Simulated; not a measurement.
**Phonons of CsCl-type CaTl**

Level of theory: DFT, PBEsol, scalar-relativistic, no spin polarisation; plane waves to 420 eV with PAW datasets, Gaussian smearing of 0.15 eV. The datasets are the program's generated set soft_2.

```yaml
crystal:
  lattice:
    - [3.82220, 0.00000, 0.00000]
    - [0.00000, 3.82220, 0.00000]
    - [0.00000, 0.00000, 3.82220]
  atoms:
    - { symbol: Ca, position: [0.00000, 0.00000, 0.00000] }
    - { symbol: Tl, position: [0.50000, 0.50000, 0.50000] }
```

The start was a prototype's sites filled with these elements; the Crystallography Open Database holds the compound in this structure.

Force constants come from finite displacements in a 2×2×2 supercell (the unit cell's 10×10×10 k-mesh, folded to it); the long-range dipole term is not included. Points in reciprocal vectors of this cell: Γ = (0.000, 0.000, 0.000), X = (0.000, 0.500, 0.000), M = (0.500, 0.500, 0.000), R = (0.500, 0.500, 0.500).

Q: Is the structure dynamically stable along this path, and where does the spectrum end?

A: Yes: no branch is imaginary beyond numerical noise. The highest frequency is 180 cm⁻¹, at M. Points that don't fit the supercell are interpolated.

Frequencies at the named points (cm⁻¹, imaginary ones negative):
```
point              ω (cm⁻¹)
    Γ     0 0 0 131 131 131
    X  56 56 57 129 129 166
    M  32 32 59 112 180 180
    R  49 49 49 162 162 162
```

Q: What does the harmonic approximation give for the vibrational free energy, entropy and heat capacity?

A: Zero-point energy 18.1 meV/atom.
```csv
T (K),F_vib (meV/atom),S (J/K per mole of atoms),C_V (J/K per mole of atoms)
100,6.5,23.7,20.6
200,-26.9,39.2,23.7
300,-72.9,49.0,24.4
400,-127.4,56.0,24.6
500,-188.5,61.5,24.7
600,-254.6,66.0,24.8
700,-325.1,69.9,24.8
800,-399.3,73.2,24.9
900,-476.7,76.1,24.9
1000,-556.9,78.7,24.9
```

The highest mode, 180 cm⁻¹, is worth 260 K. At 300 K the heat capacity has reached 98 % of the classical limit 3R = 24.9 J/K per mole of atoms, since all modes lie under k_BT.

The crystal is a metal or nearly so; low and unstable modes depend on mesh and smearing.

Run time: 23 s on 4 threads of Intel(R) Xeon(R) 6975P-C (Granite Rapids) (shared host), peak memory 1.8 GiB.

No spin–orbit coupling, a notable omission for heavy elements.
